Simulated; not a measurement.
The calculation used DFT PBE, scalar-relativistic, plane waves, PAW. All cells share a 420 eV cutoff and Γ-centred k meshes spaced about 0.3 Å⁻¹ or finer (0.25 for metals, 2π included). No spin polarisation in the final relaxations.

Temperature and zero-point effects are left out. All come from trial cells, and lower structures may exist.

Question: These unrelaxed guesses for Sn3Bi2O3 are each relaxed within their symmetry. Order them by the energy at which they end, lowest first.
A.

```
CELL_PARAMETERS angstrom
3.85000 0.00000 0.00000
0.00000 3.85000 0.00000
0.00000 0.00000 22.30000
ATOMIC_POSITIONS crystal
Sn 0.00000 0.50000 0.05200
Sn 0.50000 0.00000 0.94800
Sn 0.00000 0.50000 0.83500
Sn 0.50000 0.00000 0.73100
Sn 0.50000 0.00000 0.16500
Sn 0.00000 0.50000 0.26900
Bi 0.00000 0.50000 0.63000
Bi 0.50000 0.00000 0.54500
Bi 0.50000 0.00000 0.37000
Bi 0.00000 0.50000 0.45500
O 0.50000 0.50000 0.00000
O 0.00000 0.00000 0.00000
O 0.50000 0.50000 0.78300
O 0.00000 0.00000 0.78300
O 0.00000 0.00000 0.21700
O 0.50000 0.50000 0.21700
```

B.

```
CELL_PARAMETERS angstrom
3.90000 0.00000 0.00000
-1.95000 3.37750 0.00000
0.00000 0.00000 12.57000
ATOMIC_POSITIONS crystal
Sn 0.66667 0.33333 0.34500
Sn 0.33333 0.66667 0.65500
Sn 0.00000 0.00000 0.50000
Bi 0.33333 0.66667 0.12500
Bi 0.66667 0.33333 0.87500
O 0.66667 0.33333 0.18000
O 0.33333 0.66667 0.82000
O 0.00000 0.00000 0.00000
```

Answer: A (ends in P4/nmm, 0 meV/atom), B (ends in P-3m1, 0.34 eV/atom).

No dispersion correction is applied, so the spacing and binding between layers, chains or molecules are poorly described (P4/nmm), and this can change margins and order among such cells. Spin–orbit coupling, which can matter for Bi, is left out. Cells relaxed within their symmetry can be saddle points. Some structure types and database cells were kept out of the candidates from the start, so a known form may be missing.

Time and hardware: 4 of the runs behind this (PBE cell relaxation; inputs of 8 to 16 atoms) took 28 s to 16 min of wall time each, on one thread of Arm Neoverse V2. Launch command: `dft run input.yaml --threads 1 --pin off --max-ram 2560MiB --backend cpu --events-out ev --progress --plain --runs-dir out`. The hosts were shared, and the program was a development build.
